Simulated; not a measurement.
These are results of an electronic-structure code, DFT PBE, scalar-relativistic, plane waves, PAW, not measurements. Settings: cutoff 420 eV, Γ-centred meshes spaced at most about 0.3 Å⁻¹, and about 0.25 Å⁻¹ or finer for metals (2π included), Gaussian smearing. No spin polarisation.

All energies are static (0 K, no zero-point motion).

Two forms of La₃LuO₂ were relaxed alike.

A.

Space group P-3m1 (No. 164). a = 3.699 Å, b = 3.699 Å, c = 12.035 Å, α = 90.00°, β = 90.00°, γ = 120.00°
```
atom  site  symmetry       x       y       z
  La    1b      -3m.  0.0000  0.0000  0.5000
  La    2d       3m.  0.6667  0.3333  0.2556
  Lu    1a      -3m.  0.0000  0.0000  0.0000
   O    2d       3m.  0.6667  0.3333  0.6176
```

B.

Space group P6/mmm (No. 191). a = 7.037 Å, b = 7.037 Å, c = 3.250 Å, α = 90.00°, β = 90.00°, γ = 120.00°
| atom | site | symmetry | x | y | z |
| --- | --- | --- | --- | --- | --- |
| La | 3g | mmm | 0.5000 | 0.0000 | 0.5000 |
| Lu | 1a | 6/mmm | 0.0000 | 0.0000 | 0.0000 |
| O | 2c | -6m2 | 0.3333 | 0.6667 | 0.0000 |

Question: Which is lower in energy, and by how much?

Answer: A is lower, by 161 meV/atom. A has space group P-3m1 (No. 164), 23.8 Å³/atom and no gap on its mesh; B has space group P6/mmm (No. 191), 23.2 Å³/atom and no gap. Counting O atoms around La and Lu (those within 1.25 times the shortest such distance or 1.15 times the sum of covalent radii, 1.27 where that leaves under three; a plus sign parts nearer from farther groups; the shortest distance is added where it exceeds 1.18 times the sum of covalent radii; a slash parts the counts of unlike sites), A has La 3/6, Lu 6+6 from 5.1 Å and B has La 4, Lu 6 from 4.1 Å. In A, La on a site of symmetry -3m has 6 O at 2.56 Å and 12 La at 3.63–3.70 Å; around Lu lie 6 Lu at 3.70 Å and 6 La at 3.75 Å; O has 6 La at 2.56–2.62 Å; 1 more site not described. In B, around La lie 4 O at 2.60 Å, 2 La at 3.25 Å, 4 La at 3.52 Å and 4 Lu at 3.88 Å; Lu is surrounded by 2 Lu at 3.25 Å and 12 La at 3.88 Å; O is surrounded by 6 La at 2.60 Å and 2 O at 3.25 Å. Both come from invented guesses.

Cells relaxed within their symmetry can be saddle points.
